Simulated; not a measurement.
The calculation used DFT PBE, scalar-relativistic, plane waves, PAW. All cells share a 420 eV cutoff and Γ-centred k meshes spaced at most about 0.3 Å⁻¹ (2π included). No spin polarisation.

Temperature and zero-point effects are left out.

Two relaxed structures of CaBe2O3:

A.

```yaml
crystal:
  lattice:
    - [2.61024, 1.50702, 3.93044]
    - [-2.61024, 1.50702, 3.93044]
    - [0.00000, -3.01405, 3.93044]
  atoms:
    - { symbol: Ca, position: [0.00000, 0.00000, 0.00000] }
    - { symbol: Be, position: [0.80336, 0.80336, 0.80336] }
    - { symbol: Be, position: [0.19664, 0.19664, 0.19664] }
    - { symbol: O, position: [0.00000, 0.00000, 0.50000] }
    - { symbol: O, position: [0.50000, 0.00000, 0.00000] }
    - { symbol: O, position: [0.00000, 0.50000, 0.00000] }
```

B.

```yaml
crystal:
  lattice:
    - [3.34385, 0.00000, 0.00000]
    - [0.00000, 3.34385, 0.00000]
    - [0.00000, 0.00000, 6.49232]
  atoms:
    - { symbol: Ca, position: [0.00000, 0.00000, 0.59397] }
    - { symbol: Be, position: [0.50000, 0.50000, 0.88374] }
    - { symbol: Be, position: [0.00000, 0.00000, 0.99833] }
    - { symbol: O, position: [0.50000, 0.00000, 0.95821] }
    - { symbol: O, position: [0.00000, 0.50000, 0.95821] }
    - { symbol: O, position: [0.50000, 0.50000, 0.60755] }
```

Problem. Which would you expect to be lower, and how large is the difference?

Solution. B is lower, by 56 meV/atom. A has space group R-3m (No. 166), 15.5 Å³/atom and a gap of 0.75 eV on its mesh; B has space group P4mm (No. 99), 12.1 Å³/atom and a gap of 1.45 eV. Counting O atoms around Be and Ca (those within 1.25 times the shortest such distance or 1.15 times the sum of covalent radii; a plus sign parts nearer from farther groups; a slash parts the counts of unlike sites), A has Ca 6, Be 3 and B has Ca 4+4, Be 4/5. In A, Ca has 2 Be at 2.32 Å and 6 O at 2.48 Å; Be has 3 O at 1.55 Å and 1 Ca at 2.32 Å; O is surrounded by 2 Be at 1.55 Å and 2 Ca at 2.48 Å. In B, around Ca lie 4 O at 2.37 Å, 1 Be at 2.63 Å and 4 O at 2.90 Å; Be on its first site is surrounded by 5 O at 1.74–1.79 Å; around O on a site of symmetry 2mm lie 4 Be at 1.69–1.74 Å; 2 more sites not described. Both come from invented guesses.

Weakly bound directions are ill-defined at this level, which has no dispersion term (P4mm), and this can change margins and order among such cells. Kohn–Sham gaps at this level usually fall short of measured ones. Cells relaxed within their symmetry can be saddle points.
